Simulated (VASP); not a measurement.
# SnTe (Fm-3m) in VASP: single point with PBE

Aim: the single point of SnTe with PBE.

All numbers are computed with VASP 6.6.1; they aren't measurements. Logs are shortened: lines on timing, memory, paths and dates and some standing lists are left out, and cuts for length are marked.

**Measured values to compare with.**

A printed reference work, textbook reports, for a bulk crystal of SnTe at 300 K: band gap 0.18 eV (direct).

The results are compared with them further down.

**1. The cell of the first run**

The structure is cubic, space group Fm-3m (No. 225). Conventional cell: a = 6.412 Å, b = 6.412 Å, c = 6.412 Å, α = 90.00°, β = 90.00°, γ = 90.00°. Within 4.2 Å of Sn (site symmetry m-3m) lie 6 Te at 3.21 Å. Within 4.2 Å of Te (site symmetry m-3m) lie 6 Sn at 3.21 Å.

**2. Single point, PBE**

Input file INCAR:

```
PREC = Accurate ; ENCUT = 520
EDIFF = 1E-6 ; ISMEAR = 0
SIGMA = 0.03 ; LREAL = False
LASPH = True ; NELM = 80
ALGO = Normal ; ISIF = 2
LWAVE = False ; LCHARG = True
GGA = PE ; LELF = True
LVHAR = True ; NBANDS = 17
```

Input file KPOINTS:

```
regular mesh
0
Gamma
  10 10 10
```

Input file POSCAR:

```
SnTe
1.0
    0.0000000000      3.2061701262      3.2061701262
    3.2061701262      0.0000000000      3.2061701262
    3.2061701262      3.2061701262      0.0000000000
Sn Te
1 1
Direct
    0.0000000000      0.0000000000      0.0000000000
    0.5000000000      0.5000000000      0.5000000000
```

Potentials or basis: VASP PAW PBE potentials, release 64 (Sn_d, Te).

Run with:

```console
> cat potpaw_PBE.64/Sn_d/POTCAR potpaw_PBE.64/Te/POTCAR > POTCAR
> mpirun -np 1 vasp_std > vasp.out
```

OUTCAR:

```text
PREC = Accurate
   ENCUT = 520
   EDIFF = 1E-6
   ISMEAR = 0
   LREAL = False
   LASPH = True
   NELM = 80
   ISIF = 2
   GGA = PE

 ion  position               nearest neighbor table
   1  0.000  0.000  0.000-   2 3.21   2 3.21   2 3.21   2 3.21   2 3.21   2 3.21
   2  0.500  0.500  0.500-   1 3.21   1 3.21   1 3.21   1 3.21   1 3.21   1 3.21

  LATTYP: Found a face centered cubic cell.
 ALAT       =     6.4123402524

  Lattice vectors:

 A1 = (   0.0000000000,   3.2061701262,   3.2061701262)
 A2 = (   3.2061701262,   0.0000000000,   3.2061701262)
 A3 = (   3.2061701262,   3.2061701262,   0.0000000000)

Analysis of symmetry for initial positions (statically):
=====================================================================
 Subroutine PRICEL returns:
 Original cell was already a primitive cell.

 Routine SETGRP: Setting up the symmetry group for a
 face centered cubic supercell.

 Subroutine GETGRP returns: Found 48 space group operations
 (whereof 48 operations were pure point group operations)
 out of a pool of 48 trial point group operations.

The static configuration has the point symmetry O_h .

Analysis of symmetry for dynamics (positions and initial velocities):
=====================================================================
 Subroutine PRICEL returns:
 Original cell was already a primitive cell.

 Routine SETGRP: Setting up the symmetry group for a
 face centered cubic supercell.

 Subroutine GETGRP returns: Found 48 space group operations
 (whereof 48 operations were pure point group operations)
 out of a pool of 48 trial point group operations.

The dynamic configuration has the point symmetry O_h .

 Subroutine INISYM returns: Found 48 space group operations
 (whereof 48 operations are pure point group operations),
 and found     1 'primitive' translations

----------------------------------------------------------------------------------------

                                     Primitive cell

  volume of cell :      65.9158

  direct lattice vectors                    reciprocal lattice vectors
     0.000000000  3.206170126  3.206170126    -0.155949304  0.155949304  0.155949304
     3.206170126  0.000000000  3.206170126     0.155949304 -0.155949304  0.155949304
     3.206170126  3.206170126  0.000000000     0.155949304  0.155949304 -0.155949304

  length of vectors
     4.534209276  4.534209276  4.534209276     0.270112118  0.270112118  0.270112118

  position of ions in fractional coordinates (direct lattice)
[... 79 lines left out ...]
   EDIFF  = 0.1E-05   stopping-criterion for ELM
   LREAL  =      F    real-space projection
   EDIFFG = 0.1E-04   stopping-criterion for IOM
   NSW    =      0    number of steps for IOM
   IBRION =     -1    ionic relax: 0-MD 1-quasi-New 2-CG
   NFREE  =      0    steps in history (QN), initial steepest desc. (CG)
   ISIF   =      2    stress and relaxation
   ISYM   =      2    0-nonsym 1-usesym 2-fastsym
   POTIM  = 0.5000    time-step for ionic-motion
   TEBEG  =    0.0;   TEEND  =   0.0 temperature during run
   PSTRESS=    0.0 pullay stress
   NELECT =      20.0000    total number of electrons
   NUPDOWN=      -1.0000    fix difference up-down
   EMIN   =  10.00;   EMAX   =-10.00  energy-range for DOS
   EFERMI =   0.00;   METHOD = LEGACY
   ISMEAR =     0;   SIGMA  =   0.03  broadening in eV -4-tet -1-fermi 0-gaus
   EFERMI_NEDOS =   21; number of points for ismear=-14 and -15
   IALGO  =     38    algorithm
   IMIX   =      4    mixing-type and parameters
     AMIX     =   0.40;   BMIX     =  1.00
     AMIX_MAG =   1.60;   BMIX_MAG =  1.00
  volume/ion in A,a.u.               =      32.96       222.41
  Fermi-wavevector in a.u.,A,eV,Ry     =   1.100073  2.078837 16.465242  1.210161
  Thomas-Fermi vector in A             =   2.236478
   LORBIT       =      0    0 simple, 1 ext, 2 COOP (PROOUT), +10 PAW based schemes
   GGA     = PE    functional components
   LHFCALC =     F    Hartree Fock is set to
   AEXX    =    0.0000 exact exchange contribution
   IVDW    =     0    specifies the selected vdW correction
   LEPSILON=     F    determine dielectric tensor
   LRPA    =     F    only Hartree local field effects (RPA)
 non-spin polarized calculation
 Gauss-broadening in eV      SIGMA  =   0.03
  energy-cutoff  :      520.00
  volume of cell :       65.92
 maximum number of plane-waves:      1807
 NGX is ok and might be reduce to    36

 number of electron      20.0000005 magnetization

 Free energy of the ion-electron system (eV)
  ---------------------------------------------------
  ext. energy  EPLUGINS =         0.00000000
  ---------------------------------------------------
  free energy    TOTEN  =        -7.56496109 eV

  energy without entropy =       -7.56490217  energy(sigma->0) =       -7.56493163

 E-fermi :   6.3375     XC(G=0):  -9.2608

 val. band max:        6.3101095344   @ k =   0.5000   0.0000   0.0000
 cond. band min:       6.3648400229   @ k =   0.5000   0.0000   0.0000
 fundamental gap:      0.0547304885
 Fermi energy:         6.3374747787

 k-point     1 :       0.0000    0.0000    0.0000
  band No.  band energies     occupation
      1     -15.5672      2.00000
      2     -15.5672      2.00000
      3     -15.5643      2.00000
      4     -15.5643      2.00000
      5     -15.5643      2.00000
      6      -6.1077      2.00000
[... 457 lines left out ...]
      4     -15.5578      2.00000
      5     -15.5575      2.00000
      6      -5.0365      2.00000
[... 9 lines left out ...]
     16      15.3936      0.00000
     17      15.8699      0.00000

 [... further k-points ...]

------------------------ aborting loop because EDIFF is reached ----------------------------------------

  FORCE on cell =-STRESS in cart. coord.  units (eV):
  Direction    XX          YY          ZZ          XY          YZ          ZX
  --------------------------------------------------------------------------------------
  -------------------------------------------------------------------------------------
  Total       -0.0416141     -0.0416141     -0.0416141      0.0000000      0.0000000      0.0000000
  in kB       -1.0114906     -1.0114906     -1.0114906      0.0000000      0.0000000      0.0000000
  external PRESSURE =      -1.0114906 kB  Pullay stress =       0.0000000 kB

 VOLUME and BASIS-vectors are now :
 -----------------------------------------------------------------------------
  energy-cutoff  :      520.00
  volume of cell :       65.92
      direct lattice vectors                 reciprocal lattice vectors
     0.000000000  3.206170126  3.206170126    -0.155949304  0.155949304  0.155949304
     3.206170126  0.000000000  3.206170126     0.155949304 -0.155949304  0.155949304
     3.206170126  3.206170126  0.000000000     0.155949304  0.155949304 -0.155949304

 POSITION                                       TOTAL-FORCE (eV/Angst)
 -----------------------------------------------------------------------------------
      0.00000      0.00000      0.00000        -0.000000      0.000000     -0.000000
      3.20617      3.20617      3.20617         0.000000     -0.000000      0.000000
 -----------------------------------------------------------------------------------
    total drift:                               -0.000000      0.000000      0.000000

  FREE ENERGIE OF THE ION-ELECTRON SYSTEM (eV)
  ---------------------------------------------------
  free  energy   TOTEN  =        -7.5649610892 eV

  energy  without entropy=       -7.5649021674  energy(sigma->0) =       -7.56493163
```

OSZICAR:

```text
N       E                     dE             d eps       ncg     rms          rms(c)
DAV:   1     0.125212261376E+03    0.12521E+03   -0.93809E+03  1622   0.130E+03
DAV:   2     0.415431149236E+01   -0.12106E+03   -0.11767E+03  1664   0.330E+02
DAV:   3    -0.728773964612E+01   -0.11442E+02   -0.11337E+02  2024   0.902E+01
DAV:   4    -0.761789211308E+01   -0.33015E+00   -0.32992E+00  1845   0.157E+01
DAV:   5    -0.763182183570E+01   -0.13930E-01   -0.13929E-01  2404   0.316E+00    0.400E+00
DAV:   6    -0.756286461170E+01    0.68957E-01   -0.16306E-01  2089   0.254E+00    0.249E+00
DAV:   7    -0.756398217669E+01   -0.11176E-02   -0.56495E-02  1853   0.108E+00    0.874E-01
DAV:   8    -0.756489935796E+01   -0.91718E-03   -0.73670E-03  1983   0.687E-01    0.160E-01
DAV:   9    -0.756494143632E+01   -0.42078E-04   -0.88180E-04  2326   0.266E-01    0.508E-02
DAV:  10    -0.756495396991E+01   -0.12534E-04   -0.13729E-04  1993   0.898E-02    0.188E-02
DAV:  11    -0.756496142121E+01   -0.74513E-05   -0.43076E-05  2005   0.465E-02    0.237E-02
DAV:  12    -0.756496108920E+01    0.33201E-06   -0.23129E-06  1890   0.819E-03
   1 F= -.75649611E+01 E0= -.75649316E+01  d E =-.589218E-04
```

stdout:

```text
POSCAR found type information on POSCAR SnTe
 POSCAR found :  2 types and       2 ions
 scaLAPACK will be used
 LDA part: xc-table for (Slater+PW92), standard interpolation
 POSCAR, INCAR and KPOINTS ok, starting setup
 FFT: planning ... GRIDC
 FFT: planning ... GRID_SOFT
 FFT: planning ... GRID
 WAVECAR not read
 entering main loop
```

Run time: 26 s. Hardware: 1 thread of Intel Xeon Platinum 8488C (Sapphire Rapids), shared host; peak memory 0.23 GiB.

Results:

```
Free energy            : -7.5650 eV
Pressure               : -0.1 GPa
Band gap on the k mesh : 0.05 eV
```

Levels at points of the mesh, in eV from the valence-band top:
```csv
k point,band 8,band 9,band 10,band 11,band 12,band 13
"(0.00, 0.00, 0.00)",-1.99,-1.99,-1.99,3.25,3.25,3.25
"(0.50, 0.00, 0.00)",-1.67,-1.67,0.00,0.05,0.45,0.45
"(0.50, 0.50, 0.00)",-5.20,-3.48,-3.48,2.39,4.68,4.68
```

Caveat: semilocal functionals underestimate gaps, and a narrow one can read as zero; spin-orbit coupling is left out, which moves the levels of the heavy elements.

**3. How close it comes**

Step 2. A measured gap of SnTe is 0.18 eV (direct; 300 K; a printed reference work, textbook); the calculated 0.05 eV misses it by -0.13 eV. Spin-orbit coupling on Sn, Te is left out. The value is that of PBE on a finite k mesh, which can miss the band edges, without temperature or zero-point motion. Semilocal functionals fall short of measured gaps as a rule.
